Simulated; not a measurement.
**LiMgVO4: 17O NMR of the central transition**

Cell: a computed structure from the Materials Project (it need not be an observed phase), ions relaxed with PBE at fixed cell.

Space group Cmcm (No. 63); a = 5.7139, b = 8.7143, c = 6.3233 Å.

```csv
site,Wyckoff,site symmetry,x,y,z
Li,4c,m2m,0.5000,0.6620,0.7500
Mg,4b,2/m..,0.5000,0.0000,0.5000
V,4c,m2m,0.5000,0.3542,0.7500
O7,8f,m..,0.5000,0.2415,0.9681
O8,8g,..m,0.7559,0.0219,0.2500
```

One atom of each set is listed; the run and its k-mesh use a cell of 14 atoms with edges of 5.21, 5.21, 6.32 Å.

Computed with an electronic-structure code: DFT, r2SCAN, plane waves and PAW, scalar-relativistic, 500 eV cutoff, Γ-centred 5×5×4 k-points, Fermi–Dirac smearing 0.02 eV.

17O has I = 5/2 and Q = -25.58 mb (Pyykkö 2018); at 21.1 T its Larmor frequency is ν₀ = 121.8 MHz. Only the quadrupole interaction is simulated: positions count from each site's isotropic chemical shift, and J coupling is left out, as are shift anisotropy and dipolar coupling, which fast spinning averages.

**Question.** What does the 17O spectrum (fast magic-angle spinning) show for each site?

**Answer.** 

| site | first shell | C_Q (MHz) | η | P_Q (MHz) | δ_QIS (ppm) | breadth (kHz) |
| --- | --- | --- | --- | --- | --- | --- |
| O7 | 1 V at 1.69 Å, 1 Li at 1.97 Å, 1 Mg at 2.11 Å; also 2 Li at 3.25 Å | -1.17 | 0.17 | 1.18 | -0.562 | 0.154 |
| O8 | 1 V at 1.76 Å, 1 Li at 2.12 Å, 2 Mg at 2.16 Å; also 1 Li at 3.12 Å | -1.64 | 0.31 | 1.67 | -1.13 | 0.315 |

δ_QIS = −(ν_Q²/30ν₀²)[I(I+1) − 3/4](1 + η²/3) × 10⁶ ppm with ν_Q = 3|C_Q|/[2I(2I−1)]; it falls as 1/B₀² in ppm, and the breadth as 1/B₀ in kHz.

At O7 and O8 V_zz points along its shortest bond, to V (within 5°) in each case.

At this cell the r2SCAN pressure is -6 GPa, so with r2SCAN the cell would shrink if it were relaxed. The entry's cell may itself be off. The largest force is 0.4 eV/Å, so the atoms aren't at the calculated equilibrium and relaxing them would move these values.

The run took 51 s of wall time (51 s of CPU time) and 0.88 GiB at its peak, on 1 thread of Arm Neoverse V1 (aarch64; 8 cores open to the job, memory cap 2.5 GiB, no GPU), a shared host with a load of 0.4 a core.
